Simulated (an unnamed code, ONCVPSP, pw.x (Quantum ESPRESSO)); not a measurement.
# From atom to crystal: ONCV potential for gallium (Ga)

* Element: gallium (Ga)
* Generator: ONCVPSP 4.0.1.1 (patched build)
* Type: optimised norm-conserving Vanderbilt (ONCV)
* Functional: LDA (Perdew-Wang 92)
* Relativity: scalar-relativistic
* Frozen core: [Ar] 3d10
* Valence charge: 3
* Reference configuration: 4s2 4p0.75 (charge +0.25)
* Partial waves: 4s: rc 2.74 bohr, ncon 3, nbas 7, qcut 2.4 1/bohr, 2 projectors, debl 1.6 Ha; 4p: rc 3.60 bohr, ncon 4, nbas 8, qcut 3.4 1/bohr, 2 projectors, debl 1.7 Ha; d scattering state at 0.22 Ha: rc 3.06 bohr, ncon 4, nbas 8, qcut 4.1 1/bohr, 2 projectors, debl 3.8 Ha
* Local potential: polynomial inside 2.36 bohr (lpopt 5, dvloc0 1 Ha)
* Core correction: Teter function, fcfact 4.75, rcfact 1.1

Crystal test: bcc Ga in pw.x 7.5, no spin, 14³ k-points, Fermi–Dirac smearing 0.01 Ry, cutoffs 50/200 Ry. The reference is all-electron LAPW (unnamed code) with the same functional, mesh and smearing; V0 and B0 come from Birch–Murnaghan fits to the pressures at five volumes. Errors are pseudo minus all-electron; Δ is the rms difference of the E(V) curves that follow from these fits, minima aligned, over ±6 % about the mean V0. Mesh and smearing are coarse, so the numbers serve the comparison and aren't converged zero-temperature values; the lattice is a test structure that the element need not adopt.

All-electron: a0 = 3.261 Å (V0 = 17.34 Å³/atom), B0 = 64.0 GPa.

Problem. How far does the potential miss the all-electron equation of state?

Solution. mean pressure error (GPa): -5.45. The pressure does not cross zero within the volumes sampled, so no fit is given. The largest radius (3.60 bohr) exceeds half the bond length (2.68 bohr), so the spheres overlap, which is one possible source of error among others. This is a poor potential for the solid.

```
V (Å³/atom)  P all-electron (GPa)  P pseudo (GPa)
     16.634                  2.95           -3.33
     17.072                  1.03           -4.79
     17.510                 -0.61           -6.03
     17.948                 -2.02           -7.06
     18.386                 -3.23           -7.92
```

Problem. At the middle volume, how do free energy and pressure move when the wave cutoff is lowered (ecutrho kept at four times it)?

Solution.

```tsv
cutoff (Ry)	shift of F (meV/atom)	shift of P (GPa)
22	+10.3	+0.06
30	+7.3	-0.06
40	+1.5	+0.06
```

The run at the middle volume (104 k-points, 6 iterations) took about 9.3 s on one core of a shared host (Neoverse-N1, 64 threads, 124 GiB, load 55).
